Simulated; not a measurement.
# C: LDA, GGA and meta-GGA on one cell, part 2 of 2

How much do pressure and electronic structure of C hang on the functional? The cell is held and solved under LDA, PBEsol, r²SCAN. Some runs scale the volume too.

Several functionals; a cell built from a prototype (fcc type), not taken from measurement.

### 11 r²SCAN, PAW

The input, input.yaml:

```yaml
crystal:
  lattice:
    - [0.0, 1.5429626004, 1.5429626004]
    - [1.5429626004, 0.0, 1.5429626004]
    - [1.5429626004, 1.5429626004, 0.0]
  atoms:
    - { symbol: C, position: [0.0, 0.0, 0.0] }
kpoints:
  mp_grid: { grid: [16, 16, 16] }
  band_path:
    path:
      - [0.0, 0.0, 0.0]
      - [0.5, 0.0, 0.5]
      - [0.625, 0.25, 0.625]
      - [0.375, 0.375, 0.75]
      - [0.0, 0.0, 0.0]
      - [0.5, 0.5, 0.5]
      - [0.5, 0.25, 0.75]
      - [0.5, 0.0, 0.5]
    npoints: 5
scf:
  occupations: { method: fermi_dirac, width: 0.03 }
hamiltonian:
  xc: r2scan
  pseudopotentials: { kind: paw }
output:
  forces: true
  stress: true
  eigenvalues: true
  efg: { contact_densities: true }
```

Standard output, cut to the lines that bear on the results:

```text
[...]
Pseudopotentials: kind: paw
Pseudopotential: C, paw, valence charge 4, recommended cutoff 500 eV (meta_gga)
Functional definition: r2SCAN
[...]
Crystal: 1 atoms, lattice volume = 7.347 Å³
Basis set: ecut = 500 eV, 169 PW (Γ), exchange–correlation on 64×64×64 points (64 copies of the dense FFT grid, shifted against one another)
Bands: 6, of which v1, the nominal top of the filled ones, is band 2 counted from 1 (1 counted from 0)
Symmetry: 48 space group operations
Space group: Fm-3m (ITA 225), of the structure as read, at distance tolerance 1.9e-5 Å
k-points: 145 of 4096
[...]
SCF iter   1: F=—  HF=-246.819171 eV  |F-HF|=—  |Δ(HF+E_count)|=         —  Δρ=8.94e-3  dr2=2.17e-3  dr2_τ=3.13e-3  ethr=1.77e-3  ⟨swp⟩=5.6  Hψ=7197  notcnv=0
[...]
SCF iter   6: F=-246.835425 eV  HF=-246.835425 eV  |F-HF|=5.63e-12  |Δ(HF+E_count)|=   1.03e-9  Δρ=2.62e-7  dr2=1.15e-12  dr2_τ=1.75e-13  ethr=2.63e-12  ⟨swp⟩=1.9  Hψ=2991  notcnv=0
[...]
NSCF: frozen V_eff on 36 k-points
SCF converged after 6 iterations
Free energy (F): -246.835425 eV
[...]
E sigma→0 (E₀):  -246.834577 eV
Entropy (-TS):   -0.001696 eV (-1.696 meV/atom)
Fermi energy:    10.381819 eV
[...]
--- Forces (eV/Å), atoms counted from 1 ---
  atom   1  C      0.00000000     0.00000000    -0.00000000
[...]
--- Stress (GPa, compression-positive) ---
        1.945718      -0.000000      -0.000000
       -0.000000       1.945718      -0.000000
       -0.000000       0.000000       1.945718
  P = ⅓ Tr σ = 1.9457 GPa (19.457 kbar)
--- PAW observables at the nuclei: V_zz in 10²¹ V/m², potentials from the cell's mean, atoms counted from 1 ---
  atom   1  C  V_zz =    -0.000000   η = 0.0000   by run symmetry: forbidden
            electrostatic potential = -414.442200 V   contact ρ = 877.278928 e/Å³
--- Band table (eV; the first three rows and the last of 145) ---
  k-point 0: bands = ["-9.5089", "18.9307", "18.9307", "18.9307", "41.4987", "41.4987"]
[...]
```

Run time: 1.2 s. Hardware: 1 thread, shared host.

In short: pressure 1.95 GPa; no gap.

### 12 r²SCAN, LAPW, volume × 1.04

The input, input.yaml:

```yaml
crystal:
  lattice:
    - [0.0, 1.5632670684, 1.5632670684]
    - [1.5632670684, 0.0, 1.5632670684]
    - [1.5632670684, 1.5632670684, 0.0]
  atoms:
    - { symbol: C, position: [0.0, 0.0, 0.0] }
kpoints:
  mp_grid: { grid: [16, 16, 16] }
scf:
  occupations: { method: fermi_dirac, width: 0.03 }
hamiltonian:
  xc: r2scan
  pseudopotentials: { kind: all_electron, lapw: { basis_error: 0.0005 } }
output:
  forces: true
  stress: true
  eigenvalues: true
```

Standard output, cut to the lines that bear on the results:

```text
LAPW: plane waves up to 8.369 Å⁻¹, error target 5.0e-4 eV per atom; small_component_spin mean_spin; C in spheres of 1.105 Å, 6 of its electrons in bands, Dirac shells []
[...]
[... 3 set-up lines as earlier in the session ...]
[...]
Crystal: 1 atoms, lattice volume = 7.641 Å³
Basis set: ecut = 266.8651612509324 eV, 65 PW (Γ), exchange–correlation at level 3
Bands: 7, of which v1, the nominal top of the filled ones, is band 3 counted from 1 (2 counted from 0)
[... 2 set-up lines as earlier in the session ...]
k-points: 145 of 4096
[...]
SCF iter   1: F=—  HF=-1032.760771 eV  |F-HF|=—  |Δ(HF+E_count)|=         —  Δρ=8.12e-3  dr2=2.49e-3  dr2_τ=1.07e-3  ethr=4.12e-5  ⟨swp⟩=3.6  Hψ=8981  notcnv=0
[...]
the basis was enlarged: its passes take 277.8 KiB over the memory plan, 1 of 1 planned eigensolver slots
SCF iter   5: F=-1032.779548 eV  HF=-1032.779548 eV  |F-HF|=1.70e-8  |Δ(HF+E_count)|=   9.63e-7  Δρ=2.17e-6  dr2=8.44e-11  dr2_τ=9.74e-10  ethr=6.98e-10  ⟨swp⟩=3.2  Hψ=3093  notcnv=0
[...]
SCF converged after 5 iterations
Free energy (F): -1032.779548 eV
[...]
E sigma→0 (E₀):  -1032.778471 eV
Entropy (-TS):   -0.002155 eV (-2.155 meV/atom)
Fermi energy:    9.982630 eV
[...]
--- Forces (eV/Å), atoms counted from 1 ---
  atom   1  C     -0.00000000     0.00000000    -0.00000000
[...]
--- Stress (GPa, compression-positive) ---
       -3.904141       0.000000       0.000000
        0.000000      -3.904141      -0.000000
        0.000000      -0.000000      -3.904141
  P = ⅓ Tr σ = -3.9041 GPa (-39.041 kbar)
--- Band table (eV; the first three rows and the last of 145) ---
  k-point 0: bands = ["-262.5371", "-9.3700", "18.2251", "18.2251", "18.2251", "40.5770", "40.5770"]
[...]
```

Run time: 1.9 s. Hardware: 1 thread, shared host.

In short: pressure -3.90 GPa; no gap.

### 13 r²SCAN, PAW, volume × 1.04

Edit input.yaml of step 12 so:

```diff
@@ -13,3 +13,3 @@
   xc: r2scan
-  pseudopotentials: { kind: all_electron, lapw: { basis_error: 0.0005 } }
+  pseudopotentials: { kind: paw }
 output:
@@ -18 +18,2 @@
   eigenvalues: true
+  efg: { contact_densities: true }
```

Standard output, cut to the lines that bear on the results:

```text
[...]
[... 3 set-up lines as earlier in the session ...]
[...]
Crystal: 1 atoms, lattice volume = 7.641 Å³
Basis set: ecut = 500 eV, 181 PW (Γ), exchange–correlation on 72×72×72 points (64 copies of the dense FFT grid, shifted against one another)
Bands: 6, of which v1, the nominal top of the filled ones, is band 2 counted from 1 (1 counted from 0)
[... 2 set-up lines as earlier in the session ...]
k-points: 145 of 4096
[...]
SCF iter   1: F=—  HF=-246.818784 eV  |F-HF|=—  |Δ(HF+E_count)|=         —  Δρ=8.58e-3  dr2=2.11e-3  dr2_τ=2.87e-3  ethr=1.77e-3  ⟨swp⟩=5.7  Hψ=7216  notcnv=0
[...]
SCF iter   6: F=-246.833361 eV  HF=-246.833361 eV  |F-HF|=3.52e-12  |Δ(HF+E_count)|=  5.88e-10  Δρ=2.57e-7  dr2=2.38e-12  dr2_τ=1.47e-13  ethr=2.67e-12  ⟨swp⟩=1.9  Hψ=2965  notcnv=0
[...]
SCF converged after 6 iterations
Free energy (F): -246.833361 eV
[...]
E sigma→0 (E₀):  -246.832277 eV
Entropy (-TS):   -0.002169 eV (-2.169 meV/atom)
Fermi energy:    9.743318 eV
[...]
--- Forces (eV/Å), atoms counted from 1 ---
  atom   1  C      0.00000000    -0.00000000     0.00000000
[...]
--- Stress (GPa, compression-positive) ---
       -3.910629      -0.000000      -0.000000
        0.000000      -3.910629      -0.000000
        0.000000       0.000000      -3.910629
  P = ⅓ Tr σ = -3.9106 GPa (-39.106 kbar)
--- PAW observables at the nuclei: V_zz in 10²¹ V/m², potentials from the cell's mean, atoms counted from 1 ---
  atom   1  C  V_zz =    -0.000000   η = 0.0000   by run symmetry: forbidden
            electrostatic potential = -413.830533 V   contact ρ = 877.435360 e/Å³
--- Band table (eV; the first three rows and the last of 145) ---
  k-point 0: bands = ["-9.6046", "17.9790", "17.9790", "17.9790", "40.3434", "40.3434"]
[...]
```

Run time: 1 s. Hardware: 1 thread, shared host.

In short: pressure -3.91 GPa; no gap.

### 14 Comparison

| run | pressure (GPa) | SCF cycles, all passes |
| --- | --- | --- |
| LDA, LAPW | -10.09 | 4 |
| LDA, PAW | -10.10 | 6 |
| LDA, LAPW, volume × 1.04 | -15.60 | 4 |
| LDA, PAW, volume × 1.04 | -15.57 | 6 |
| PBEsol, LAPW | -7.01 | 4 |
| PBEsol, PAW | -7.03 | 6 |
| PBEsol, LAPW, volume × 0.96 | -0.15 | 4 |
| PBEsol, PAW, volume × 0.96 | -0.19 | 6 |
| r²SCAN, LAPW | 1.97 | 5 |
| r²SCAN, PAW | 1.95 | 6 |
| r²SCAN, LAPW, volume × 1.04 | -3.90 | 5 |
| r²SCAN, PAW, volume × 1.04 | -3.91 | 6 |

### 15 Results

The summary covers parts 1 to 2.

| quantity | value |
| --- | --- |
| pressure, LDA (LAPW) | -10.09 GPa |
| pressure, PBEsol (LAPW) | -7.01 GPa |
| pressure, r²SCAN (LAPW) | 1.97 GPa |
| pressure, LDA, LAPW, volume × 1.04 | -15.60 GPa |
| pressure, PBEsol, LAPW, volume × 0.96 | -0.15 GPa |
| pressure, r²SCAN, LAPW, volume × 1.04 | -3.90 GPa |

LAPW pressures run LDA (-10.1 GPa) < PBEsol (-7.0 GPa) < r²SCAN (2.0 GPa); a lower pressure means a smaller equilibrium volume. A straight line through the two PBEsol volumes puts zero pressure near 7.05 Å³/atom. A straight line through the two r²SCAN volumes puts zero pressure near 7.45 Å³/atom. Over the pairs set side by side here (LDA, LDA, PBEsol, PBEsol, r²SCAN, r²SCAN), PAW stays within 0.04 GPa of LAPW.
